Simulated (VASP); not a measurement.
Set up this calculation in VASP 6.6.1, as the native input.

* Task: relaxation of cell and atoms
* Functional: PBE
* Potentials or basis: VASP PAW PBE potentials, release 64 (Mg, Zn, O)
* Cutoff: 520 eV
* k mesh: 3 × 3 × 5
* Occupations: gaussian, width 0.15 eV
* Spin: no spin polarisation
* Further INCAR settings: PREC = Normal; ALGO = Fast; EDIFF = 0.0001; IBRION = 2; EDIFFG = -0.08; NSW = 24; ISIF = 3

The structure of MgZn2O3 lies in POSCAR:

```
MgZn2O3
1.0
    5.2120149300      0.0000000000      0.0000000000
   -2.6060074700      4.5137373400      0.0000000000
    0.0000000000      0.0000000000      3.0265741600
Mg Zn O
1 2 3
Direct
    0.0000000000      0.0000000000      0.5000000000
    0.3333333300      0.6666666700      0.5000000000
    0.6666666700      0.3333333300      0.5000000000
    0.0000000000      0.5000000000      0.0000000000
    0.5000000000      0.0000000000      0.0000000000
    0.5000000000      0.5000000000      0.0000000000
```

The cell was built by a generator and needn't be a form met in nature.

The input as run:

INCAR

```
ALGO     = Fast           # electronic algorithm
EDIFF    = 1E-4           # SCF threshold, eV
EDIFFG   = -0.08          # ionic threshold
ENCUT    = 520            # plane-wave cutoff, eV
GGA      = PE             # functional
IBRION   = 2              # ionic algorithm
ISIF     = 3              # what is computed and relaxed
ISMEAR   = 0              # smearing method
LASPH    = T              # aspherical terms in the spheres
LCHARG   = F              # write CHGCAR
LREAL    = F              # projectors in reciprocal space
LWAVE    = F              # write WAVECAR
NELM     = 60             # most SCF steps
NSW      = 24             # ionic steps
PREC     = Normal         # precision mode
SIGMA    = 0.15           # smearing width, eV
```

KPOINTS

```
k-points
0
Gamma
  3 3 5
```

Potentials or basis: VASP PAW PBE potentials, release 64 (Mg, Zn, O).

Run with:

```console
$ cat potpaw_PBE.64/Mg/POTCAR potpaw_PBE.64/Zn/POTCAR potpaw_PBE.64/O/POTCAR > POTCAR
$ mpirun -np 1 vasp_std > vasp.out
```

It gave:

The relaxed volume is 12.01 Å³/atom, the relaxed cell is a = 5.412 Å, b = 5.412 Å, c = 2.840 Å, α = 90.00°, β = 90.00°, γ = 120.00° and the space group after relaxing (to 0.05 Å) is P6/mmm (No. 191). The energy gained by relaxing is 60.3 meV/atom and the ionic steps are 4. The pressure after relaxing is -0.6 GPa and the band gap on the k mesh is none (metal or under the smearing width).

Caveat: the k mesh is coarse (spacing up to 0.46 Å⁻¹), so the values aren't converged.

Run time: 23 s on 1 thread of Intel(R) Xeon(R) Platinum 8488C (Sapphire Rapids), on a shared host, peak memory 0.15 GiB.
